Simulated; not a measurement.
# Ordered cells of (Sc,La)N on the wurtzite lattice

Small ordered supercells, each relaxed with r2SCAN; x is the share of La. They stand for particular orderings, not for the random alloy. The cells were built from prototypes, so some may not be known phases; spin polarisation is off.

- LaSc3N4 (P3m1, 8 atoms, coordination lost): it is trigonal, P3m1 (No. 156); conventional cell a = 3.792 Å, c = 10.099 Å, 15.72 Å³ an atom. Around Sc lie 4 N at 2.06–2.20 Å; around Sc lie 5 N at 2.11–2.38 Å; around Sc lie 5 N at 2.08–2.41 Å; around La lie 3 N at 2.27 Å; around N lie 5 Sc at 2.06–2.38 Å; around N lie 1 Sc at 2.11 Å and 3 La at 2.27 Å; around N lie 4 Sc at 2.08–2.19 Å; around N lie 4 Sc at 2.20–2.41 Å.
- LaSc3N4 (Cm, 8 atoms, coordination lost): space group Cm (No. 8), monoclinic; conventional cell a = 11.756 Å, b = 3.807 Å, c = 6.638 Å, β = 123.2°, 15.54 Å³ an atom. Around Sc lie 4 N at 2.13–2.22 Å; around Sc lie 5 N at 2.04–2.40 Å; around N lie 4 Sc at 2.13–2.45 Å and 1 La at 2.45 Å; around N lie 4 Sc at 2.22–2.27 Å and 1 La at 2.71 Å; around Sc lie 5 N at 2.11–2.45 Å; around La lie 5 N at 2.29–2.71 Å; around N lie 2 Sc at 2.04–2.11 Å and 2 La at 2.29 Å; around N lie 4 Sc at 2.17–2.40 Å and 1 La at 2.47 Å.
- LaScN2 (P3m1, 8 atoms, coordination lost): the symmetry is P3m1 (No. 156, trigonal); a = 3.897 Å, c = 10.886 Å in the conventional setting, 17.90 Å³ an atom. Sc is surrounded by 4 N at 2.00–2.26 Å; La is surrounded by 4 N at 2.32–2.62 Å; Sc is surrounded by 5 N at 2.07–2.39 Å; La is surrounded by 4 N at 2.34–2.59 Å; N is surrounded by 4 Sc at 2.00–2.26 Å; N is surrounded by 4 La at 2.34–2.62 Å; N is surrounded by 1 Sc at 2.07 Å and 3 La at 2.32 Å; N is surrounded by 4 Sc at 2.26–2.39 Å and 1 La at 2.59 Å.
- LaScN2 (C2/m, 8 atoms, coordination lost): the symmetry is C2/m (No. 12, monoclinic); a = 12.552 Å, b = 3.897 Å, c = 6.968 Å, β = 123.6° in the conventional setting, 17.74 Å³ an atom. Sc is surrounded by 4 N at 2.07–2.20 Å; N is surrounded by 3 Sc at 2.16–2.20 Å and 2 La at 2.64–2.66 Å; N is surrounded by 1 Sc at 2.07 Å and 3 La at 2.34–2.57 Å; La is surrounded by 5 N at 2.34–2.66 Å.
- La3ScN4 (Pm, 8 atoms): the symmetry is Pm (No. 6, monoclinic); conventional cell a = 5.698 Å, b = 3.972 Å, c = 6.995 Å, β = 90.2°, 19.79 Å³ an atom. Sc is surrounded by 4 N at 2.06–2.26 Å; La is surrounded by 4 N at 2.43–2.57 Å; La is surrounded by 4 N at 2.36–2.53 Å; N is surrounded by 1 Sc at 2.06 Å and 3 La at 2.36 Å; N is surrounded by 4 La at 2.39–2.43 Å; N is surrounded by 2 Sc at 2.26 Å and 2 La at 2.53–2.57 Å; N is surrounded by 1 Sc at 2.15 Å and 3 La at 2.43–2.53 Å.

d is direct, i indirect.
```csv
cell,x,volume (Å³/atom),"gap, PBE (eV)","gap, r2SCAN (eV)","gap, HSE06 (eV)"
"LaSc3N4 (P3m1, 8 atoms, coordination lost)",0.250,15.72,2.05 i (M → K),2.33 i (M → K),3.03 i (M → K)
"LaSc3N4 (Cm, 8 atoms, coordination lost)",0.250,15.54,1.85 i (Γ → C₂–Y₂ (0.20)),"2.14 i (L₂ → (0.328, -1/3, 0))","2.82 i (Γ → (0.328, -1/3, 0))"
"LaScN2 (P3m1, 8 atoms, coordination lost)",0.500,17.90,1.64 i (K → Γ),1.97 i (K → Γ),2.64 i (K → Γ)
"LaScN2 (C2/m, 8 atoms, coordination lost)",0.500,17.74,1.26 i (D → C₂–Y₂ (0.20)),"1.54 i ((0.240, -0.245, -1/2) → (1/3, -0.339, 0))","2.15 i ((0.240, -0.245, -1/2) → (1/3, -0.339, 0))"
"La3ScN4 (Pm, 8 atoms)",0.750,19.79,1.25 i (D → Γ),1.58 d (D),2.23 d (D)
```

Question: Which of the orderings at x = 0.250 has the lowest r2SCAN energy?

Answer: LaSc3N4 (P3m1, 8 atoms, coordination lost); above it LaSc3N4 (Cm, 8 atoms, coordination lost) by 31 meV an atom.

The runs are scalar-relativistic, without spin-orbit coupling.

Where an edge lies off the special points, it is a point of the mesh or the k point where a search put PBE's edge or least direct gap, reused for the other functionals, whose own edges may lie a little apart.

Coordinates of k points refer to the reciprocal vectors of the primitive cell of the runs.

The meshes of the hybrids are coarse, so their gaps aren't converged to the digits shown.

Wall time of the runs with 8 atoms in the input: PBE band structure (5 runs), 5.4 to 23 s each on 2 to 4 threads; r2SCAN single point (5 runs), 6.6 to 49 s each on 2 to 4 threads; r2SCAN relaxation (5 runs), 30 s to 2 min each on 2 to 4 threads; PBE relaxation (5 runs), 34 s to 4 min each on 2 to 4 threads; HSE06 single point (5 runs), 68 s to 3.6 min each on 2 to 4 threads, plus one NVIDIA H100 GPU for one of the runs. They ran on 2 to 4 threads of various AMD EPYC and Arm Neoverse processors, plus one NVIDIA H100 GPU for one of the runs. Launch command of the longest: `dft run input.yaml --threads 4 --pin off --max-ram 6451MiB --backend cpu --events-out ev --progress --plain --runs-dir out`. This isn't a like-for-like benchmark. The hosts were shared, and the program was a development build.
